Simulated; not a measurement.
# Which arrangement of a defect in chalcopyrite MgSiP2 is lowest?

Calculated with an electronic-structure code (density functional theory, PAW, plane waves); no spin–orbit coupling unless a column names it. Supercell Mg16HSi16P32, charge +1, a = 11.466 Å, b = 11.466 Å, c = 10.082 Å, α = 90.00°, β = 90.00°, γ = 90.00°, the single k point (¼, ¼, ¼) without its symmetry partners. All starts hold the same atoms, so total energies compare directly. Each was relaxed with PBEsol in a fixed cell; other functionals are single points on PBEsol atoms.

Starts (places in fractions of the cell):
- start 1: H started on a Mg site and Mg started in the widest void, 2.39 Å apart on the ideal sites at (0.500, 0.250, 0.250; 0.375, 0.125, 0.125)
- start 2: an added H started as a split pair with a Si atom at (0.500, 0.500, 0.500)
- start 3: H started on a P site and P started in the widest void, 2.35 Å apart on the ideal sites at (0.604, 0.625, 0.625; 0.743, 0.742, 0.733)
- start 4: an added H started as a split pair with a Mg atom at (0.500, 0.250, 0.250)
- start 5: H started midway between two neighbours at (0.562, 0.448, 0.438)
- start 6: an added H started as a split pair with a P atom at (0.604, 0.625, 0.625)
- start 7: H started in the widest void at (0.625, 0.375, 0.625)
- start 8: H started at a second open point at (0.508, 0.257, 0.483)

Which start is likely to end lowest, and by about how much?

PBEsol: start 1, start 2, start 4, start 5, start 6, start 7, start 8 (one structure), by 0.97 eV over the next; HSE06: start 1, start 2, start 4, start 5, start 6, start 7, start 8 (one structure), by 1.12 eV over the next.

| start | PBEsol energy above the lowest (eV) | HSE06 energy above the lowest (eV) | moment (μB; PBEsol, HSE06) | nearest atoms at the end (Å) |
| --- | --- | --- | --- | --- |
| start 1 | 0.04 | 0.04 | 0 (no spin) | P 1.46, Mg 2.09, P 2.64, Si 2.74 |
| start 2 | 0.00 | 0.00 | 0 (no spin) | P 1.45, Mg 2.10, P 2.66, Si 2.76 |
| start 3 | 0.97 | 1.12 | 0 (no spin) | Si 1.53, P 2.14, Mg 2.98, P 2.99 |
| start 4 | 0.04 | 0.04 | 0 (no spin) | P 1.46, Mg 2.09, P 2.64, Si 2.74 |
| start 5 | 0.01 | 0.01 | 0 (no spin) | P 1.46, Mg 2.09, P 2.67, Si 2.76 |
| start 6 | 0.00 | 0.00 | 0 (no spin) | P 1.45, Mg 2.10, P 2.67, Si 2.76 |
| start 7 | 0.00 | 0.00 | 0 (no spin) | P 1.45, Mg 2.10, P 2.66, Si 2.76 |
| start 8 | 0.00 | 0.00 | 0 (no spin) | P 1.45, Mg 2.10, P 2.67, Si 2.76 |

The functionals agree on the lowest. By HSE06 the Boltzmann weight of the second against the lowest is about 2e-06 at 1000 K, before site counts and vibrations. In start 1, start 2, start 3, start 5, start 7, start 8 an atom moved over 1.2 Å, so the end is another structure than the start's name says.

Nearest atoms count from the first placed atom, else from the first vacant site. Each end is a point of small forces, not tested as a minimum, and a lower structure may exist that no start reached.

Time and hardware: 16 timed runs behind this (inputs of 65 atoms) took 17 s to 5 min of wall time each (median 2.9 min), on 7 to 8 threads of Arm Neoverse V2, plus one NVIDIA GB300 GPU for 2 of the runs. Of these: PBEsol relaxation (7 runs), 17 s to 3 min each on 7 to 8 threads, plus one NVIDIA GB300 GPU for one of the runs; HSE06 single point (8 runs), 24 s to 5 min each on 7 to 8 threads, plus one NVIDIA GB300 GPU for one of the runs. Launch command of the longest: `dft run in.yaml --threads 7 --pin off --max-ram 13300MiB --runs-dir r --events-out ev --progress --plain`. The times give a sense of scale, and aren't a controlled comparison. The hosts were shared, so the times are rough. The program was a development build.
